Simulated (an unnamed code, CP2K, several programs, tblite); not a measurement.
Energy against volume for LiTlTe2 as one 8-atom ordering (R3m) on the zincblende lattice, at fixed shape and fractional coordinates, computed by several methods (PBE and r2SCAN, where shown, with plane waves in the unnamed code); the cell shown is that of r2SCAN. With free coordinates or axes held, a curve is too stiff, and on another method's shape its minimum isn't the method's own volume. The symmetry is R3m (No. 160, trigonal); conventional cell a = 4.718 Å, c = 41.846 Å, 33.60 Å³ an atom. Li is surrounded by 4 Te at 2.77–2.96 Å; Li is surrounded by 4 Te at 2.75–2.77 Å; Tl is surrounded by 4 Te at 2.79–3.03 Å; Tl is surrounded by 4 Te at 2.94–3.06 Å; Te is surrounded by 4 Li at 2.77 Å; Te is surrounded by 3 Li at 2.75 Å and 1 Tl at 2.79 Å; Te is surrounded by 4 Tl at 3.03–3.06 Å; Te is surrounded by 3 Tl at 2.94 Å and 1 Li at 2.96 Å. Spin-unpolarised throughout. Whether this structure exists isn't addressed. Energies count from each curve's lowest point; fits are third-order Birch-Murnaghan.

```cif
data_structure
_symmetry_space_group_name_H-M 'P 1'
_symmetry_Int_Tables_number 1
_cell_length_a 14.2121
_cell_length_b 14.2121
_cell_length_c 14.2121
_cell_angle_alpha 19.107
_cell_angle_beta 19.107
_cell_angle_gamma 19.107
_cell_volume 268.84
loop_
_atom_site_label
_atom_site_type_symbol
_atom_site_fract_x
_atom_site_fract_y
_atom_site_fract_z
_atom_site_occupancy
Li1 Li 0.97707 0.97707 0.97707 1
Li2 Li 0.25580 0.25580 0.25580 1
Tl1 Tl 0.51264 0.51264 0.51264 1
Tl2 Tl 0.74119 0.74119 0.74119 1
Te1 Te 0.32192 0.32192 0.32192 1
Te2 Te 0.57934 0.57934 0.57934 1
Te3 Te 0.81428 0.81428 0.81428 1
Te4 Te 0.04777 0.04777 0.04777 1
```

r2SCAN, on the shape of its own relaxed cell:
```csv
V (Å³/atom),E (meV/atom)
31.589,11.92
32.597,2.80
33.605,0.00
34.613,2.50
35.621,9.46
```
V₀ = 33.60 Å³ an atom and B₀ = 28 GPa.

light PBE (260 eV, its own mesh), on the shape of the cell shown:
```csv
V (Å³/atom),E (meV/atom)
30.917,92.32
32.261,43.68
33.605,15.36
34.949,0.00
36.293,2.66
37.638,19.23
```
The points scatter about a smooth fit, as a low cutoff and a light mesh can make them, so no fit is quoted.

Problem. GFN1-xTB (tblite), on the shape of the cell shown, as a cluster of 96 atoms at the zone centre, gives
```csv
V (Å³/atom),E (meV/atom)
29.572,103.81
31.589,29.15
33.605,0.00
35.621,4.16
37.638,33.14
```
What equilibrium volume and bulk modulus follow?

Solution. V₀ = 34.30 Å³ an atom and B₀ = 40 GPa.

PBE/SZV (CP2K), on the shape of the cell shown:
```
V (Å³/atom)  E (meV/atom)
     29.572        241.17
     31.589        127.66
     33.605         56.65
     35.621         16.86
     37.638          0.00
```
The lowest point is an end point, so the minimum isn't bracketed.

PBE, on the shape of its own relaxed cell:

| V (Å³/atom) | E (meV/atom) |
| --- | --- |
| 32.066 | 10.99 |
| 33.089 | 2.61 |
| 34.112 | 0.00 |
| 35.136 | 2.21 |
| 36.159 | 8.46 |

V₀ = 34.12 Å³ an atom and B₀ = 25 GPa.

Wall times, where recorded: PBE single point in the unnamed code (11 runs, 8 atoms), 1.8 to 27 s each on 2 threads; r2SCAN single point in the unnamed code (5 runs, 8 atoms), 51 to 55 s each on 2 threads. They ran on Arm Neoverse V1. Each time covers all that its run computed. The hosts were shared, and the unnamed code was a development build.
